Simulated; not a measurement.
An input:

```yaml
crystal:
  lattice:
    - [4.6549393048, 0.0, 0.0]
    - [-2.3274696524, 4.031295691, 0.0]
    - [0.0, 0.0, 15.2030317694]
  atoms:
    - { symbol: K, position: [0.0, 0.0, 0.0] }
    - { symbol: K, position: [0.0, 0.0, 0.5] }
    - { symbol: K, position: [0.3333333333, 0.6666666667, 0.25] }
    - { symbol: K, position: [0.6666666667, 0.3333333333, 0.75] }
hamiltonian:
  xc: lda
  pseudopotentials:
    kind: paw
    paw:
      K: "pseudopotentials/K.paw"
basis:
  ecutwfc: 420
  fft_grid_basis: typed
kpoints:
  mp_grid: { grid: [8, 8, 2], shift: [0, 0, 0] }
magnetization:
  spin_polarized: false
scf:
  occupations: { method: fermi_dirac, width: 0.1 }
relax:
  max_steps: 60
  f_tol: 0.01
  cell: {}
```

Output

```
Warning: the record states the generating functional pbe (its physics header spells it `PBE`), which answers neither for hamiltonian.xc's functional nor for the lda family's — results may be inconsistent (PPs are generated against a specific XC)
Engine: dft, aarch64-unknown-linux-gnu
Pseudopotentials: kind: paw
Pseudopotential: K, paw, valence charge 9, recommended cutoff 420 eV (normal) 
Functional definition: SPW92
  exchange = slater_x
  correlation = pw_c
Crystal: 4 atoms, lattice volume = 285.292 Å³
Basis set: ecut = 420 eV, 5589 PW (Γ)
Bands: 22, of which v1, the nominal top of the filled ones, is band 18 counted from 1 (17 counted from 0)
Symmetry: 24 space group operations
Space group: P63/mmc (ITA 194), of the structure as read, at distance tolerance 6.6e-5 Å
k-points: 20 of 128
Non-local potential: K, projectors of the file, l = 0: 3, l = 1: 2, l = 2: 2
PAW form: soft (Blöchl's): semilocal exchange-correlation on the pseudo side does not see the compensation charge
PAW frozen core: K, regenerated for the run's functional, and the local potential with it (the file was generated under x = pbe(κ = 0.804, μ = 0.2195149727645171), c = pbe(β = 0.06672455060314922))
PAW one-centre angular grid: K, 110 points (default); XC on 64 Gauss nodes
Initial density: superposition of atomic densities (neutral atoms: chi_scale 0, normalization atom), corrected by the library's trained network
Initial wavefunctions: pseudopotential atomic-orbital guess
Functional: x = slater, c = lda
SCF iter   1: F=—  HF=-5985.023379 eV  |F-HF|=—  |Δ(HF+E_count)|=         —  Δρ=3.21e-3  dr2=9.26e-3  ethr=1.77e-3  ⟨swp⟩=6.4  Hψ=2037  notcnv=0
SCF iter   2: F=—  HF=-5985.023368 eV  |F-HF|=—  |Δ(HF+E_count)|=   1.10e-5  Δρ=1.76e-3  dr2=3.13e-3  ethr=2.57e-5  ⟨swp⟩=1.6  Hψ=624  notcnv=0
SCF iter   3: F=—  HF=-5985.023200 eV  |F-HF|=—  |Δ(HF+E_count)|=   1.68e-4  Δρ=1.50e-4  dr2=7.14e-5  ethr=8.69e-6  ⟨swp⟩=2.0  Hψ=509  notcnv=0
SCF iter   4: F=—  HF=-5985.023415 eV  |F-HF|=—  |Δ(HF+E_count)|=   2.15e-4  Δρ=4.75e-5  dr2=1.29e-5  ethr=1.98e-7  ⟨swp⟩=1.9  Hψ=505  notcnv=0
SCF iter   5: F=—  HF=-5985.023420 eV  |F-HF|=—  |Δ(HF+E_count)|=   4.55e-6  Δρ=1.42e-5  dr2=1.18e-6  ethr=3.59e-8  ⟨swp⟩=1.9  Hψ=486  notcnv=0
SCF iter   6: F=-5985.023420 eV  HF=-5985.023420 eV  |F-HF|=2.34e-8  |Δ(HF+E_count)|=   2.02e-7  Δρ=3.15e-6  dr2=5.28e-8  ethr=2.78e-10  ⟨swp⟩=3.0  Hψ=1739  notcnv=0
SCF 1 converged in 6 iterations: F = -5985.023420 eV  dr2 = 5.28e-8
relax step   1: F+E_penalty+E_count = -5985.02341990 eV  Δ(F+E_penalty+E_count) = +0.000e0 eV  max|allowed force component| = 6.939e-18 eV/Å  Δτ_max = 0.0000 Å  P = -0.366 GPa  Ω = 285.292 Å³  (6 SCF iters, dr2 threshold 1.00e-7 eV, accepted)
Crystal: 4 atoms, lattice volume = 281.607 Å³
...
SCF iter   1: F=—  HF=-5985.057134 eV  |F-HF|=—  |Δ(HF+E_count)|=         —  Δρ=4.06e-5  dr2=5.36e-7  ethr=2.43e-8  ⟨swp⟩=4.0  Hψ=3555  notcnv=0
SCF iter   2: F=—  HF=-5985.057186 eV  |F-HF|=—  |Δ(HF+E_count)|=   5.15e-5  Δρ=2.07e-5  dr2=1.32e-7  ethr=1.49e-9  ⟨swp⟩=1.4  Hψ=471  notcnv=0
SCF iter   3: F=—  HF=-5985.057186 eV  |F-HF|=—  |Δ(HF+E_count)|=   5.64e-9  Δρ=7.15e-7  dr2=7.55e-10  ethr=3.66e-10  ⟨swp⟩=1.1  Hψ=445  notcnv=0
SCF iter   4: F=—  HF=-5985.057186 eV  |F-HF|=—  |Δ(HF+E_count)|=  2.62e-10  Δρ=2.03e-7  dr2=2.69e-10  ethr=1.00e-12  ⟨swp⟩=4.8  Hψ=1638  notcnv=0
SCF iter   5: F=-5985.057186 eV  HF=-5985.057186 eV  |F-HF|=3.64e-12  |Δ(HF+E_count)|=  8.46e-11  Δρ=9.67e-8  dr2=3.89e-11  ethr=1.00e-12  ⟨swp⟩=2.5  Hψ=1393  notcnv=0
SCF 5 converged in 5 iterations: F = -5985.057186 eV  dr2 = 3.89e-11
relax step   5: F+E_penalty+E_count = -5985.05718562 eV  Δ(F+E_penalty+E_count) = +1.920e-4 eV  max|allowed force component| = 4.915e-18 eV/Å  Δτ_max = 0.0000 Å  P = -0.009 GPa  Ω = 258.566 Å³  stress off target by 1.00e-2 GPa  SCF on the basis re-selected at this cell (its energy is not comparable with the rows above)  (5 SCF iters)
basis re-selected at this cell: Δ(F+E_penalty+E_count) = +1.920e-4 eV, ΔP = -0.001 GPa vs the last step (what re-selecting the basis moved, of the pressure what is left beyond the Pulay correction that the steps carried, after the strain that the cell walked since its last selection, with what the two solves' SCF thresholds leave and, on support functions, any second-order correction that the steps lacked; it is no measure of the basis error at this ecutwfc). The dense FFT grid was sized anew with the basis: this SCF ran on 32×32×100 points, the steps before it on 32×32×108, so part of this shift can come from that change (see relax.cell in the input reference). This SCF's stress stands 1.00e-2 GPa from its target on what of the cell is left free (relax.cell.stress_tol is 5.00e-2 GPa) and its largest allowed force component is 4.92e-18 eV/Å (relax.f_tol is 1.00e-2 eV/Å): within both
SCF converged after 5 iterations
Free energy (F): -5985.057186 eV
Harris-Foulkes:  -5985.057186 eV  (|F-HF|=3.64e-12)
Internal energy: -5984.962119 eV  (E = F + TS)
E sigma→0 (E₀):  -5985.009652 eV
Entropy (-TS):   -0.095067 eV (-23.767 meV/atom)
Fermi energy:    2.081840 eV
--- Per-component energies (eV) ---
  E_band       = -552.830723
  E_kinetic    = 1007.696223
  E_local      = -2907.461321  (includes V_loc(G=0)·N_el)
  E_nonlocal   = 63.160978
  E_hartree    = 1026.140084
  E_xc         = -525.785257
  E_vxc        = -646.119802  (∫ρ·V_xc dr)
  E_paw        = -2970.964185  (= ΣΔE_a)
  E_vpaw       = -122.386793  (= ΣTr[D̂ρ^β])
  E_aug_tail   = -0.000013  (compensation charges beyond the density's cutoff)
  E_ewald      = -1678.778627
  E_core_change = 1.030000  (= ΣΔE_core)
  E_smearing   = -0.095067  (= −TS)
  E_closure    = -0.000000  (closes the sum)
  Σ components = -5985.057186   (vs F -5985.057186, Δ=0.00e0)
--- Forces (eV/Å), atoms counted from 1 ---
  atom   1  K      0.00000000    -0.00000000     0.00000000
  atom   2  K     -0.00000000     0.00000000     0.00000000
  atom   3  K     -0.00000000     0.00000000    -0.00000000
  atom   4  K      0.00000000    -0.00000000     0.00000000
  max |Σ_I F_I| component: 1.16e-18 eV/Å
--- Stress (GPa, compression-positive) ---
       -0.008541      -0.000000      -0.000000
        0.000000      -0.008541       0.000000
       -0.000000       0.000000      -0.010014
  P = ⅓ Tr σ = -0.0090 GPa (-0.090 kbar)
--- Relaxed structure (4 steps of the walk, 4 accepted, 1 SCFs on fresh bases) ---
  F+E_penalty+E_count = -5985.05718562 eV   max|allowed force component| = 4.915e-18 eV/Å   (the final SCF, on the basis selected at the relaxed cell)
  cell:  # Å, volume = 258.5663 Å³
    - [4.5079154184555055, 1.1802580598269107e-33, 5.447344891508818e-33]
    - [-2.2539577092277527, 3.903969270494026, -2.0897531346714496e-33]
    - [2.00149069676033e-32, 2.3906694433526167e-33, 14.692296854715487]
  atoms:
    - { symbol: K, position: [-7.627587385544259e-35, -1.959499536372494e-35, -2.454643776987757e-36] }
    - { symbol: K, position: [-7.556034067896625e-35, -1.2130235225163064e-35, 0.49999999999999994] }
    - { symbol: K, position: [0.3333333333333333, 0.6666666666666667, 0.24999999999999997] }
    - { symbol: K, position: [0.6666666666666666, 0.3333333333333333, 0.7499999999999999] }
```

Time and hardware: the run behind this (4 atoms in its input) took 11 s on 2 threads (processor not recorded). The program was a development build.
